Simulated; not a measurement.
System: LaGeRh (dumbbells prototype, strained and with displaced atoms), 3 atoms in the cell.

Computed with PBE, plane waves, PAW datasets (generated soft set 1).

Cutoff 600 eV; k-mesh 2×2×2 shifted by (0.5, 0.5, 0.5) steps; Fermi–Dirac smearing of 0.15 eV; no spin polarisation; no spin–orbit coupling.

```
La Rh Ge
1.0
    -3.59836   -0.12405    3.42433
    -0.02836    3.27324    3.27191
    -3.48710    3.31438   -0.01278
La Rh Ge
1 1 1
Direct
  0.74840 0.25686 0.02650
  0.20311 0.59782 0.43150
  0.30763 0.79862 0.70412
```

(1) Would the cell expand or shrink if it were free to relax?

(2) Which atom feels the largest force? Give all forces.

## Answers

(1) The pressure is 3.89 GPa, so at these settings the cell is compressed and would expand on average; the stress has mixed signs (xx, yy, zz: 5.10, 9.40, -2.85 GPa).

(2) Rh2, 1.977 eV/Å.

```tsv
atom	Fx (eV/Å)	Fy (eV/Å)	Fz (eV/Å)
La1	-1.349	0.788	-0.401
Rh2	1.569	-1.125	-0.426
Ge3	-0.220	0.337	0.826
```

The stress includes the program's correction for the finite plane-wave basis.

The k-mesh is coarse, so these values belong to this mesh and can lie far from the converged ones. The elements were drawn onto a prototype; most such cells aren't known phases.
